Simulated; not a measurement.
Method: DFT PBE, scalar-relativistic, plane waves, PAW. All cells share a 420 eV cutoff and Γ-centred k meshes spaced at most about 0.3 Å⁻¹ (about 0.25 or finer for metals, 2π included). No spin polarisation.

Temperature and zero-point effects are left out.

Two forms of CaLa2Cd3 were relaxed alike.

A.

```xyz
6
Lattice="6.5752 0.0000 0.0000 -3.2876 5.6943 0.0000 0.0000 0.0000 5.4909" Properties=species:S:1:pos:R:3 pbc="T T T"
Ca    0.0000    0.0000    0.0000
La    0.0000    3.7962    0.0000
La    3.2876    1.8981    0.0000
Cd    3.2876    0.0000    2.7455
Cd    1.6438    2.8472    2.7455
Cd   -1.6438    2.8472    2.7455
```

B.

```xyz
6
Lattice="3.1638 1.8266 5.0852 -3.1638 1.8266 5.0852 0.0000 -3.6533 5.0852" Properties=species:S:1:pos:R:3 pbc="T T T"
Ca    0.0000    0.0000    7.6278
La    0.0000    0.0000   13.4343
La    0.0000    0.0000    1.8212
Cd    0.0000    1.8266    5.0852
Cd   -1.5819   -0.9133    5.0852
Cd    1.5819   -0.9133    5.0852
```

Task: Which is lower in energy, and by how much?

Result: B is lower, by 204 meV/atom. A has space group P6/mmm (No. 191), 34.3 Å³/atom and no gap on its mesh; B has space group R-3m (No. 166), 29.4 Å³/atom and no gap. Counting all near atoms (those within 1.25 times the shortest distance at each site; a plus sign parts nearer from farther groups), A has Ca 6+12, La 6+6, Cd 8 and B has Ca 6+6, La 16, Cd 6+6. The denser one is the lower, and pressure would at first widen the difference. In A, around Ca lie 6 La at 3.80 Å and 12 Cd at 4.28 Å; La is surrounded by 6 Cd at 3.34 Å, 3 La at 3.80 Å and 3 Ca at 3.80 Å; Cd is surrounded by 4 Cd at 3.29 Å, 4 La at 3.34 Å and 4 Ca at 4.28 Å. In B, Ca is surrounded by 6 Cd at 3.13 Å and 6 La at 3.72 Å; La has 1 La at 3.64 Å, 9 Cd at 3.65–3.74 Å, 3 Ca at 3.72 Å and 3 La at 3.93 Å; Cd is surrounded by 2 Ca at 3.13 Å, 4 Cd at 3.16 Å and 6 La at 3.65–3.74 Å. Both come from invented guesses.

Cells relaxed within their symmetry can be saddle points.
